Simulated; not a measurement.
The elements of this relaxed trial crystal are hidden behind letters.

```
lattice vectors (Å)
   3.2545    0.0000    0.0000
  -1.6272    2.8184    0.0000
   0.0000    0.0000    8.0833
fractional positions
X 0.0000 0.0000 0.0104
X 0.6667 0.3333 0.3202
Z 0.3333 0.6667 0.6636
Q 0.0000 0.0000 0.7791
Q 0.3333 0.6667 0.3918
Q 0.6667 0.3333 0.0849
```

All numbers below come from DFT PBE, scalar-relativistic, plane waves, PAW. Cutoff 420 eV, Γ-centred 12×12×4 mesh (6-atom cell), Gaussian smearing of 0.02 eV, no spin polarisation.

- Space group: P3m1 (No. 156)
- Conventional cell: a = 3.254 Å, c = 8.083 Å
- Volume per atom: 12.36 Å³
- Density: 4.72 g/cm³
- Formation energy: −0.748 eV/atom
- Gap on the 12×12×4 mesh of the 6-atom cell: 1.10 eV

Energies are uncorrected and count from the elements' standard states at the same level.

Problem. X is a p-block element of period 3, Z is a p-block element of period 5 and Q is a p-block element of period 2. Which elements are they?

Solution. X = Al, Z = In, Q = N, so the formula is Al2InN3. Density times volume gives a mean mass of 4.72 × 12.36/1.6605 = 35.1 u per atom, and this set has 35.1 u. Al on its first site is surrounded by 4 N at 1.87–1.97 Å; In is surrounded by 4 N at 2.10–2.20 Å; N on its first site is surrounded by 1 Al at 1.87 Å and 3 In at 2.10 Å; 3 more sites not described. Other sets within the hints have nearly the same mass, so mass alone doesn't settle it; this one was computed.

Kohn–Sham gaps at this level usually fall short of measured ones. Symmetry constrained the relaxation, so the result can be a saddle point. Another cell of Al2InN3 relaxed alike, in P31m, lies 54 meV/atom lower, so this cell isn't the stable form at this level.

Wall times, where recorded: PBE single point (6 atoms), 6 s; PBE cell relaxation (3 runs, 6 to 12 atoms), 42 s to 3.1 min each. They ran on one thread of Intel Xeon at 2.5 GHz (Skylake/Cascade Lake). Launch command: `dft run input.yaml --threads 1 --pin off --max-ram 2560MiB --backend cpu --events-out ev --progress --plain --runs-dir out`. The times give a sense of scale, and aren't a controlled comparison. The hosts were shared, so the times are rough. The program was a development build.
